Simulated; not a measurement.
The computed numbers are results of PBEsol, scalar-relativistic (collinear spin) in a plane-wave PAW code at 420 eV, 10×10×6 k-mesh, Gaussian smearing of 0.05 eV; PAW files: the program's generated set soft_2.

A crystal of composition XS, relaxed at this level of theory, gives this pattern between 10° and 80°.

Cu Kα1 powder pattern (kinematic, no thermal factors).
2θ (°) (relative intensity): 28.99 (68), 33.84 (27), 34.53 (7), 45.69 (100), 51.39 (48), 60.09 (8), 61.42 (4), 62.96 (4), 63.39 (7), 71.18 (24), 72.82 (5)

Question: Which lattice and cell does the pattern come from?

Answer: Hexagonal, space group P6_3/mmc (No. 194), a = 3.553 Å, b = 3.553 Å, c = 5.191 Å, α = 90.00°, β = 90.00°, γ = 120.00°. The line positions fix the lattice at most, not the space group, and lines under 1 % of the strongest aren't listed; this is the group of the computed cell.

The calculation on XS, where X is one element, gave:

```
Band gap                                              : zero (metallic)
Density of states at the Fermi level                  : 0.77 states/(eV·atom)
Magnetic state                                        : non-magnetic (the starting moments died out)
Site spin moments                                     : none
Formation energy from the elements (0 K, uncorrected) : -0.11 eV/atom
Bulk modulus (Birch–Murnaghan)                        : 124 GPa
Pressure derivative B0′                               : 4.7
```

Sites: X on 2a, S on 2c.

Question: Which element is X?
A. Cu
B. Co
C. Ni
D. Ga

Answer: A. X is Cu, so the compound is CuS.

The start was a prototype's sites filled with these elements, not a measured cell.

The starting moments died out; a magnetic state reached from other starts isn't excluded. No antiparallel order was tried, and in such compounds it can hold moments and open a gap where a parallel start collapses.

Run times: 5 of the runs behind this (inputs of 4 atoms) took 12 to 22 s of wall time each (median 13 s), on 4 threads (processor not recorded). Launch command: `dft run input.yaml --threads 4 --pin off --max-ram 4096MiB --backend cpu --events-out ev --progress --plain --runs-dir out`. The program was a development build.
